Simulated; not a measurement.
Two free-standing sheets computed with a plane-wave code: LuP (honeycomb monolayer, relaxed with r2SCAN, a = 4.458 Å); SrCl2 (1T monolayer, relaxed with r2SCAN, a = 4.432 Å). Levels count from the vacuum; they are Kohn-Sham or hybrid levels of free sheets, without interface dipoles, strain from stacking or quasiparticle shifts. The cells were built from prototypes, so some may not be known phases; no magnetic order is allowed.

```json
{"level": "PBE", "LuP valence top (eV)": "-4.67", "LuP conduction bottom (eV)": "-2.92", "SrCl2 valence top (eV)": "-7.96", "SrCl2 conduction bottom (eV)": "-2.15"}
{"level": "r2SCAN", "LuP valence top (eV)": "-4.88", "LuP conduction bottom (eV)": "-2.68", "SrCl2 valence top (eV)": "-8.34", "SrCl2 conduction bottom (eV)": "-1.73"}
{"level": "HSE06", "LuP valence top (eV)": "-5.21", "LuP conduction bottom (eV)": "-2.56", "SrCl2 valence top (eV)": "-8.93", "SrCl2 conduction bottom (eV)": "-1.82"}
{"level": "HSE06+SOC", "LuP valence top (eV)": "-5.22", "LuP conduction bottom (eV)": "-2.56", "SrCl2 valence top (eV)": "-8.92", "SrCl2 conduction bottom (eV)": "-1.82"}
{"level": "PBE0", "LuP valence top (eV)": "-5.57", "LuP conduction bottom (eV)": "-2.21", "SrCl2 valence top (eV)": "-9.32", "SrCl2 conduction bottom (eV)": "-1.48"}
```

**Work out the band offsets of the pair with HSE06+SOC.** Valence offset: -5.22 − (-8.92) = 3.70 eV, with LuP on top. Conduction offset: |-2.56 − (-1.82)| = 0.74 eV, with LuP lower.

**Which type of alignment is that, and where do carriers collect?** Type I: both edges of LuP lie inside the gap of SrCl2, so electrons and holes collect in LuP. All levels in the table give this type.

**What is the lattice mismatch?** (4.432 − 4.458)/4.458 = -0.6 %, small enough for a commensurate stack with little strain.

**Do the edges of LuP straddle the water redox levels at pH 0, −4.44 and −5.67 eV?** The conduction bottom, -2.56 eV, lies 1.88 eV above H⁺/H₂, and the valence top, -5.22 eV, 0.45 eV above O₂/H₂O: no.

Only the levels marked +SOC include spin-orbit coupling.

Where an edge lies off the special points, it is a point of the mesh or the k point where a search put PBE's edge or least direct gap, reused for the other functionals, whose own edges may lie a little apart; PBE's own value is read along its path and can be a few hundredths of an eV high.

The meshes of the hybrids are coarse, so their gaps aren't converged to the digits shown.

Time and hardware: 14 timed runs behind this (inputs of 2 to 3 atoms) needed 4.5 to 75 s of wall time each (median 22 s), on 2 threads of AMD EPYC 7R13 (Zen 3), plus one NVIDIA H100 GPU for 10 of the runs. Of these: PBE band structure (2 runs), 5.3 to 5.5 s each on 2 threads; r2SCAN single point (2 runs), 9.6 to 10 s each on 2 threads; PBE relaxation (2 runs), 4.5 to 22 s each on one NVIDIA H100 GPU, with 2 threads; r2SCAN relaxation (2 runs), 5.2 to 26 s each on one NVIDIA H100 GPU, with 2 threads; HSE06 single point (2 runs), 23 to 47 s each on one NVIDIA H100 GPU, with 2 threads; PBE0 single point (2 runs), 25 to 49 s each on one NVIDIA H100 GPU, with 2 threads. This isn't a like-for-like benchmark. The hosts were shared, so the times are rough. The program was a development build.
